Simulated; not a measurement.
The calculation used DFT PBE, scalar-relativistic, plane waves, PAW. Cutoff 420 eV, Γ-centred meshes of about 0.25 Å⁻¹ or finer for metals and 0.3 Å⁻¹ for insulators (2π included), Gaussian smearing. No spin polarisation.

Relaxed structures of Zr7B, with energies over the first row. Coordination counts Zr atoms around B (those within 1.25 times the shortest such distance or 1.15 times the sum of covalent radii).

| # | form | sites | V (Å³/atom) | coordination | ΔE (meV/atom) |
| --- | --- | --- | --- | --- | --- |
| 1 | P-3m1 | Zr 2d, 2d, 2d, 1b; B 1a | 21.7 | B 6 | 0 |
| 2 | P-6m2 | Zr 2h, 2g, 2h, 1b; B 1a | 21.7 | B 6 | 103 |
| 3 | R-3m | Zr 18h, 3a; B 3b | 22.3 | B 6 | 115 |

A further structure, relaxed alike:

```
Zr B
1.0
     4.32878    2.49922    2.68415
    -4.32878    2.49922    2.68415
     0.00000   -4.99844    2.68415
Zr B
7 1
Direct
  0.77833 0.64333 0.07668
  0.07668 0.77833 0.64333
  0.35668 0.92332 0.22167
  0.92332 0.22167 0.35668
  0.22167 0.35668 0.92332
  0.64333 0.07668 0.77833
  0.50000 0.50000 0.50000
  0.00000 0.00000 0.00000
```

**Question.** Place it among the others.

**Answer.** It falls between rows 1 and 2, 29 meV/atom above row 1, with space group R-3 (No. 148) and 21.8 Å³/atom. Counting Zr atoms around B, this cell and row 1 both have B 6. Around Zr on a site of symmetry 1 lie 1 B at 2.34 Å and 12 Zr at 3.21–3.37 Å; Zr on a site of symmetry -3 has 12 Zr at 3.22–3.30 Å; around B lie 6 Zr at 2.34 Å.

The k mesh leaves some 4 meV/atom of noise in the energy of each metallic cell. Trial moments fell under 0.15 μB along the way in P-3m1, R-3, P-6m2 and R-3m; another start might hold them. With atoms moved at random, row 1 came back. Row 2, row 3 and the further cell had no clear such test and can be saddle points.

Wall-clock times, where recorded: PBE single point (4 runs, 8 atoms), 21 to 27 s each on one thread; PBE cell relaxation (4 runs, 8 atoms), 95 s to 3.1 min each on one thread; PBE phonon run, 32 min on 3 threads. They ran on Intel Xeon at 2.7 GHz. Launch command of the longest: `dft run input.yaml --threads 3 --pin off --max-ram 7680MiB --backend cpu --events-out ev --progress --plain --runs-dir out`. Each time covers all that its run computed. The hosts were shared, and the program was a development build.
